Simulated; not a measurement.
An input (plane waves, PAW) for LuSe in the rocksalt structure that has something wrong with it:

```yaml
crystal:
  lattice:
    - [0.0, 2.8191986924, 2.8191986924]
    - [2.8191986924, 0.0, 2.8191986924]
    - [2.8191986924, 2.8191986924, 0.0]
  atoms:
    - { symbol: Lu, position: [0.5, 0.5, 0.5] }
    - { symbol: Se, position: [0.0, 0.0, 0.0] }
basis:
  ecutwfc: 420
  ecutrho_ratio: 4
kpoints:
  mp_grid: { grid: [10, 10, 10] }
hamiltonian:
  xc: pbe
scf:
  max_iter: 100
output:
  forces: true
  stress: true
```

Launched as:
```sh
dft run input.yaml --threads 2 --pin off --max-ram 3072MiB --backend cpu --events-out ev --progress --plain --runs-dir out
```

Q: What is wrong with it?

A: No occupation method. Against the sound input: scf.occupations: {"method": "gaussian", "width": 0.05} → null (the cap on iterations is only a precaution).

What the program printed:

```
Error: YAML parse error: `scf.occupations.method` is required: fixed only where the cell keeps a band gap throughout the run, explicit beside scf.occupations.values (under evaluate: without them), else a smearing such as fermi_dirac (scf.occupations.width is optional; its entry in the input reference gives the default)
```

The input was refused before any iteration. Cost: 0.03 s on 2 threads of Arm Neoverse N1 (shared host), peak memory 0.022 GiB. The run before the change (PBE, 420 eV, 10×10×10 mesh) gave:

```tsv
run	P (GPa)	gap on the mesh (eV)	cell moment (μB)	largest force component (eV/Å)
sound	0.0	metal	–	0.000
```

The start was a prototype's sites filled with these elements; the Crystallography Open Database holds the compound in this structure.

Of that run: The cell is a metal with an odd number of electrons, and spin polarisation wasn't tried.
